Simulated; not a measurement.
Density of states of a CdNi2O3 cell (elements on a rock salt lattice, relaxed), per eV and atom, broadened by Gaussian smearing of width 0.1 eV and averaged over bins of 0.4 eV, from 8 eV under the Fermi level at most up to where the solved bands end.

Method: DFT r2SCAN, scalar-relativistic, plane waves, PAW.

Settings: cutoff 500 eV, Γ-centred mesh 4×4×3 on the computed 24-atom cell, Gaussian smearing of 0.02 eV; collinear spin from starting moments 0.22 0.22 0.22 0.22 0.18 0.18 0.25 0.25 0.25 0.25 0.18 0.18 1.81 1.81 1.8 1.8 1.8 1.8 1.81 1.81 0 0 0 0 μB.

```
O Ni Cd
1.0
    -4.34035   -4.34032   -0.00003
    -0.03256    4.37291    4.38485
    -4.35112    4.35106   -4.33044
O Ni Cd
12 8 4
Direct
  0.15605 0.31189 0.81376
  0.65605 0.31183 0.81378
  0.51168 0.52305 0.52050
  0.01176 0.52321 0.52047
  0.34953 0.69871 0.17913
  0.84945 0.69866 0.17912
  0.17581 0.85159 0.82591
  0.67593 0.85159 0.82595
  0.49185 0.98334 0.50848
  0.99175 0.98331 0.50841
  0.31818 0.13612 0.15519
  0.81823 0.13622 0.15522
  0.49883 0.99736 0.99539
  0.99881 0.99732 0.99534
  0.83073 0.16124 0.66701
  0.33079 0.16126 0.66699
  0.83694 0.67355 0.66733
  0.33690 0.67352 0.66731
  0.66889 0.83749 0.33894
  0.16887 0.83747 0.33891
  0.66636 0.33246 0.34043
  0.16633 0.33241 0.34044
  0.50131 0.50237 0.99392
  0.00135 0.50238 0.99391
```

```csv
E − E_F (eV),total,Ni 3d,O 2p,Cd 4d,Cd 5s
-7.85,0.143,0.001,0.007,0.132,0.001
-7.45,0.000,0.000,0.000,0.000,0.000
-7.05,0.134,0.023,0.072,0.015,0.013
-6.65,0.489,0.080,0.281,0.051,0.040
-6.25,0.749,0.136,0.460,0.057,0.038
-5.85,0.887,0.252,0.513,0.051,0.016
-5.45,0.884,0.298,0.481,0.048,0.009
-5.05,0.604,0.196,0.343,0.031,0.004
-4.65,0.557,0.140,0.352,0.029,0.004
-4.25,0.715,0.196,0.450,0.033,0.004
-3.85,0.967,0.266,0.620,0.043,0.003
-3.45,0.575,0.159,0.366,0.028,0.003
-3.05,0.831,0.407,0.354,0.042,0.004
-2.65,1.224,0.808,0.351,0.033,0.005
-2.25,1.251,0.915,0.289,0.013,0.009
-1.85,1.252,0.874,0.335,0.011,0.007
-1.45,1.614,1.242,0.334,0.010,0.005
-1.05,1.126,0.763,0.334,0.007,0.004
-0.65,0.288,0.101,0.178,0.005,0.000
-0.25,0.020,0.007,0.013,0.000,0.000
0.15,0.001,0.000,0.000,0.000,0.000
0.55,0.003,0.000,0.000,0.000,0.001
0.95,0.028,0.018,0.002,0.000,0.004
1.35,0.206,0.137,0.017,0.000,0.027
1.75,0.596,0.486,0.063,0.001,0.014
2.15,0.385,0.279,0.063,0.001,0.014
2.55,0.423,0.294,0.095,0.001,0.012
2.95,0.197,0.094,0.056,0.000,0.028
3.35,0.069,0.004,0.021,0.000,0.027
3.75,0.102,0.009,0.029,0.000,0.041
4.15,0.134,0.008,0.036,0.000,0.058
4.55,0.145,0.009,0.032,0.000,0.058
4.95,0.181,0.006,0.034,0.000,0.063
5.35,0.171,0.004,0.027,0.000,0.049
5.75,0.198,0.003,0.028,0.000,0.035
```

The columns after the total are the largest Löwdin projections on the valence shells of the potentials, so they needn't add up, and the weight of a shell that a potential lacks goes to other orbitals. The cell has a gap on the mesh of 0.81 eV.

The state reached may not be the lowest one. The gap is read on a mesh, which can miss the band edges, so it can be too wide. Moments started parallel, and an antiferromagnetic order may lie lower.

Cost: 2 runs of about 69 core-minutes in all (earlier runs that led there not counted), on Arm Neoverse V2 (shared hosts).